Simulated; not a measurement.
# AlIn5As6: balancing the decomposition

Method: DFT PBE, scalar-relativistic, plane waves, PAW. Settings: cutoff 420 eV, Γ-centred meshes spaced at most about 0.3 Å⁻¹, and about 0.25 Å⁻¹ or finer for metals (2π included), Gaussian smearing. No spin polarisation.

The zero of energy is the elements' standard structures at the same level; no fitted shifts are applied.

Temperature and zero-point effects are left out. For metals, differences of a few meV/atom aren't resolved. The reference form of As is held partly by dispersion forces, which this level lacks.

A trial structure of AlIn5As6 (reached from: Al and In ordered on zinc blende sites; relaxed: space group P3m1 (No. 156), a = 4.319 Å, c = 21.185 Å) has a formation energy of -0.269 eV/atom. At its composition the lowest mixture among the elements and 3 reference phases computed alike (others may be missing) consists of these:

```csv
phase,source,ΔE_f (eV/atom)
AlAs (F-43m),COD,-0.487
InAs (F-43m),Materials Project,-0.244
```

Task: Write the balanced decomposition and find its energy per atom, per formula unit and per mole of formula units.

Result: Balancing Al, In and As gives AlIn5As6 → AlAs + 5 InAs. The left side holds 12 atoms, and the products take 2/12 (AlAs) and 10/12 (InAs) of them. The mixture therefore lies at 2/12 × (-0.487) + 10/12 × (-0.244) = -0.285 eV/atom. The reaction energy is -0.285 − (-0.269) = -0.016 eV/atom. Times 12 atoms that is -0.192 eV per AlIn5As6, and times 96.485 it is -19 kJ per mole of AlIn5As6. Decomposition is downhill, so the trial structure is unstable against this mixture. A margin this small is within the errors of the functional.
